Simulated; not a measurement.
Level of theory: DFT PBE, scalar-relativistic, plane waves, PAW. All cells share a 420 eV cutoff and Γ-centred k meshes spaced at most about 0.3 Å⁻¹ (about 0.25 or finer for metals, 2π included). Spin is collinear in cells that carry moments; the others ran without spin or lost their moments.

Each guess is relaxed in cell and atoms at zero pressure, on a coarse mesh first where it starts far from rest and then on a converged one. The steps can't lower the symmetry of the start, but it can rise. Energies are static (0 K, no zero-point motion).

Two unrelaxed guesses for NbIn₂P₃:

A.

```xyz
6
Lattice="6.1240 0.0000 0.0000 -3.0620 5.3036 0.0000 0.0000 0.0000 3.8321" Properties=species:S:1:pos:R:3 pbc="T T T"
Nb    0.0000    0.0000    0.0000
In    0.0000    3.5357    0.0000
In    3.0621    1.7678    0.0000
P     3.0620    0.0000    1.9160
P     1.5310    2.6518    1.9160
P    -1.5310    2.6518    1.9160
```

B.

```xyz
6
Lattice="3.8064 0.0000 0.0000 0.0000 3.8064 0.0000 0.0000 0.0000 8.4769" Properties=species:S:1:pos:R:3 pbc="T T T"
Nb    0.0000    0.0000    2.6382
In    0.0000    1.9032    4.8448
In    1.9032    0.0000    4.8448
P     0.0000    1.9032    1.2150
P     1.9032    0.0000    1.2150
P     1.9032    1.9032    4.3580
```

Question: Which guess leads to the lower structure, and by how much?

Answer: B ends lower, by 0.64 eV/atom. A: P6/mmm at 20.7 Å³/atom → P6/mmm at 20.4 Å³/atom; B: P4mm at 20.5 Å³/atom → P4mm at 20.3 Å³/atom. Counting P atoms around In and Nb (those within 1.25 times the shortest such distance or 1.15 times the sum of covalent radii, 1.27 where that leaves under three; a plus sign parts nearer from farther groups; the shortest distance is added where it exceeds 1.18 times the sum of covalent radii), the end of A has Nb 12 from 3.7 Å, In 6 from 3.0 Å and the end of B has Nb 4+4, In 1+2 from 3.0 Å. End of A. Conventional cell: a = 5.158 Å, c = 5.311 Å. In is surrounded by 3 Nb at 2.98 Å, 3 In at 2.98 Å and 6 P at 3.04 Å; around Nb lie 6 In at 2.98 Å; P has 4 P at 2.58 Å and 4 In at 3.04 Å. End of B. Conventional cell: a = 3.810 Å, c = 8.396 Å. Nb has 4 P at 2.61 Å and 4 P at 2.85 Å; In is surrounded by 4 In at 2.69 Å, 1 P at 2.97 Å and 2 P at 3.30 Å; P on a site of symmetry 2mm is surrounded by 2 Nb at 2.61 Å, 4 P at 2.69 Å, 1 In at 2.97 Å and 2 P at 3.33 Å; 1 more site not described.

Ends held by symmetry can be saddle points. Even the lowest of the cells shown lies +0.14 eV/atom against the elements. The magnetic state reached may not be the lowest. Some candidate types were left out of the draw beforehand, so a known form may be missing.
